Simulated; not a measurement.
# SnSe: pressure up to the limit of the methods

One table from this session's results is given with a row withheld; the runs are named, their logs left out.

Program: an electronic-structure code. Level of theory: DFT r²SCAN, with the methods named in each step. These are calculated values, not measurements.

1 further run of the same task is left out (set aside as unsound or not needed). Runs told in other sessions of the task aren't counted.

### The structure to begin with

The structure is cubic, space group F-43m (No. 216). Conventional cell: a = 6.720 Å, b = 6.720 Å, c = 6.720 Å, α = 90.00°, β = 90.00°, γ = 90.00°. Sn (site symmetry -43m) is surrounded by 4 Se at 2.91 Å. Se (site symmetry -43m) is surrounded by 4 Sn at 2.91 Å.

Structure file:

```
Sn Se
1.0
     0.00000    3.35993    3.35993
     3.35993    0.00000    3.35993
     3.35993    3.35993    0.00000
Sn Se
1 1
Direct
  0.00000 0.00000 0.00000
  0.25000 0.25000 0.25000
```

Whether this phase is the stable one at these pressures isn't tested.

Atoms are numbered in the order of the input: Sn1, Se2.

Set-up of the first run:

input.yaml reads:

```yaml
crystal:
  lattice:
    - [0.0, 3.359928392, 3.359928392]
    - [3.359928392, 0.0, 3.359928392]
    - [3.359928392, 3.359928392, 0.0]
  atoms:
    - { symbol: Sn, position: [0.0, 0.0, 0.0] }
    - { symbol: Se, position: [0.25, 0.25, 0.25] }
kpoints:
  mp_grid: { grid: [12, 12, 12] }
  band_path:
    path:
      - [0.0, 0.0, 0.0]
      - [-0.5, -0.5, 0.0]
      - [-0.375, -0.375, 0.25]
      - [-0.375, 0.0, 0.375]
      - [0.0, 0.0, 0.0]
      - [0.0, 0.0, 0.5]
      - [-0.5, -0.25, 0.25]
      - [-0.5, -0.5, 0.0]
    npoints: 14
scf:
  occupations: { method: fermi_dirac, width: 0.1 }
hamiltonian:
  xc: r2scan
  pseudopotentials: { kind: all_electron, lapw: { basis_error: 0.001 } }
output:
  forces: true
  stress: true
  eigenvalues: true
  populations: true
  dos: { projected: true, de: 0.2, e_range: [-14, 8] }
```

Launch:

```
dft run input.yaml --threads 1 --pin off --max-ram 2048MiB --backend cpu --events-out ev --progress --plain --runs-dir out
```

Steps of the session up to this table: The reference volume, LAPW; Volume scaled by 1, crystal datasets; Volume scaled by 0.94, LAPW; Volume scaled by 0.88, LAPW; Volume scaled by 0.8, LAPW; Volume scaled by 0.8, crystal datasets; Volume scaled by 0.72, LAPW; Volume scaled by 0.64, LAPW; Volume scaled by 0.55, LAPW; Volume scaled by 0.55, crystal datasets.

One table of the session follows, with a row left open; its other results are not shown here.

| method | volume over the first | volume (Å³/atom) | pressure (GPa) |
| --- | --- | --- | --- |
| LAPW | 1 | 37.931 | 0.03 |
| LAPW | 0.94 | 35.655 | 2.29 |
| LAPW | 0.88 | 33.379 | 5.22 |
| LAPW | 0.8 | 30.345 | 10.65 |
| LAPW | 0.72 | 27.310 | 18.95 |
| LAPW | 0.64 | 24.276 | 32.24 |
| LAPW | 0.55 | 20.862 | 58.70 |
| PAW | 1 | 37.931 | 0.02 |
| PAW | 0.94 | 35.655 | 2.28 |
| PAW | 0.88 | 33.379 | 5.21 |
| PAW | 0.8 | ? | ? |
| PAW | 0.72 | 27.310 | 18.94 |
| PAW | 0.64 | 24.276 | 32.22 |
| PAW | 0.55 | 20.862 | 58.69 |
| PAW (cutoff 300 eV) | 0.55 | 20.862 | 58.99 |
| crystal datasets | 1 | 37.931 | 0.03 |
| crystal datasets | 0.8 | 30.345 | 10.65 |
| crystal datasets | 0.55 | 20.862 | 58.70 |

Q: Estimate the row for PAW, 0.8 from the others.

**Answer.** volume (Å³/atom): 30.345; pressure (GPa): 10.64.

Caveats from the session: Rows by PAW come from runs of the same series that aren't printed here. Warnings in the runs' records: crystal datasets made, cutoff below recommended.

Time and hardware: 19 timed runs behind this (inputs of 2 atoms) took 11 s to 3.7 min of wall time each (median 86 s), on one thread of Intel Xeon at 2.5 GHz (Skylake/Cascade Lake). The hosts were shared with other jobs. The program was a development build.
